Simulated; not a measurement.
Level of theory: DFT PBE, scalar-relativistic, plane waves, PAW. All cells share a 420 eV cutoff and Γ-centred k meshes spaced at most about 0.3 Å⁻¹ (about 0.25 or finer for metals, 2π included). No spin polarisation.

Formation energies are uncorrected and refer to the elements' standard structures at the same level. The references include black phosphorus.

These are static total energies at zero pressure. The comparison covers the computed candidates alone. Spin–orbit coupling, which can matter for Sb, is left out. The reference form of P is held partly by dispersion forces, which this level lacks.

A search for ScInSbP₃ gave 4 distinct relaxed structures. Coordination counts P or Sb atoms around In and Sc (for each partner element, those within 1.25 times its shortest distance or 1.15 times the sum of covalent radii, where it is the nearest in units of that sum or under 1.3). Cells relaxed within their symmetry can be saddle points.

Problem. Which structure of ScInSbP₃ came out lowest?

Solution. The one with space group P-6m2 (No. 187), reached from: YSiBRh3 type (P-6m2). It has a = 5.611 Å, c = 4.922 Å, 22.4 Å³/atom, no gap on the mesh. Sc is surrounded by 6 P at 2.77 Å, 3 In at 3.24 Å and 3 Sb at 3.24 Å; In is surrounded by 6 P at 3.15 Å, 3 Sc at 3.24 Å and 3 Sb at 3.24 Å; Sb is surrounded by 3 In at 3.24 Å and 3 Sc at 3.24 Å; P is surrounded by 2 P at 2.22 Å, 2 Sc at 2.77 Å and 2 In at 3.15 Å. Its energy over the elements is −0.18 eV/atom. A negative formation energy is needed for stability but isn't enough: competing phases decide. An observed structure of this formula, if there is one, may be missing.

```yaml
crystal:
  lattice:
    - [5.61104, 0.00000, 0.00000]
    - [-2.80552, 4.85930, 0.00000]
    - [0.00000, 0.00000, 4.92193]
  atoms:
    - { symbol: Sc, position: [0.66667, 0.33333, 0.00000] }
    - { symbol: In, position: [0.33333, 0.66667, 0.00000] }
    - { symbol: Sb, position: [0.00000, 0.00000, 0.00000] }
    - { symbol: P, position: [0.92992, 0.46496, 0.50000] }
    - { symbol: P, position: [0.53504, 0.46496, 0.50000] }
    - { symbol: P, position: [0.53504, 0.07008, 0.50000] }
```

Problem. How much higher is the P4/mmm structure with 24.0 Å³/atom and coordination Sc 6, In 6 (reached from: random cell)?

Solution. 189 meV/atom. It has no gap on its mesh.

Problem. How much higher is the P-6m2 structure with 23.8 Å³/atom and coordination Sc 6, In 3 (reached from: random cell)?

Solution. 237 meV/atom. It has no gap on its mesh. It holds P–P units of three or more atoms (shortest 2.36 Å).

Some types were kept out of the candidates beforehand, so the set may lack a known form.
